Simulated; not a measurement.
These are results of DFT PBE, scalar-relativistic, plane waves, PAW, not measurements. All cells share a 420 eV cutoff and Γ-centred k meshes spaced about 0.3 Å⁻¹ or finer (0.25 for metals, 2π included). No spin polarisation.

This relaxed ScAg3B2 cell comes from a structure search over trial cells.

```cif
data_structure
_symmetry_space_group_name_H-M 'P 1'
_symmetry_Int_Tables_number 1
_cell_length_a 4.0252
_cell_length_b 4.0252
_cell_length_c 6.6209
_cell_angle_alpha 90.000
_cell_angle_beta 90.000
_cell_angle_gamma 120.000
_cell_volume 92.90
loop_
_atom_site_label
_atom_site_type_symbol
_atom_site_fract_x
_atom_site_fract_y
_atom_site_fract_z
_atom_site_occupancy
Sc1 Sc 0.00000 0.00000 0.00000 1
Ag1 Ag 0.66667 0.33333 0.26465 1
Ag2 Ag 0.66667 0.33333 0.73535 1
Ag3 Ag 0.00000 0.00000 0.50000 1
B1 B 0.33333 0.66667 0.12551 1
B2 B 0.33333 0.66667 0.87449 1
```

Problem. Is this structure dynamically stable?

Solution. As far as tested, yes. The phonons on a 2×2×1 q mesh of the computed 6-atom cell show no imaginary mode. (Phonon run: 12×12×6 k mesh, Gaussian smearing of 0.10 eV.) After random moves of the atoms it relaxes back. The optical modes at Γ run from 110 to 799 cm⁻¹. Sc has 6 B at 2.47 Å, 6 Ag at 2.91 Å and 2 Ag at 3.31 Å; around Ag on a site of symmetry 3m lie 3 B at 2.50 Å, 3 Ag at 2.80 Å, 3 Sc at 2.91 Å and 1 Ag at 3.12 Å; Ag on a site of symmetry -6m2 is surrounded by 6 Ag at 2.80 Å, 2 Sc at 3.31 Å and 6 B at 3.40 Å; around B lie 1 B at 1.66 Å, 3 Sc at 2.47 Å, 3 Ag at 2.50 Å and 6 Ag at 3.40–3.47 Å.

Phonons of metals hang on the k mesh and the smearing.

Wall times, where recorded: PBE cell relaxation (6 atoms), 2.2 min on one thread; PBE phonon run, 9.7 min on 3 threads. They ran on Arm Neoverse V2. Launch command of the longer: `dft run input.yaml --threads 3 --pin off --max-ram 7680MiB --backend cpu --events-out ev --progress --plain --runs-dir out`. This isn't a like-for-like benchmark. The hosts were shared with other jobs. The program was a development build.
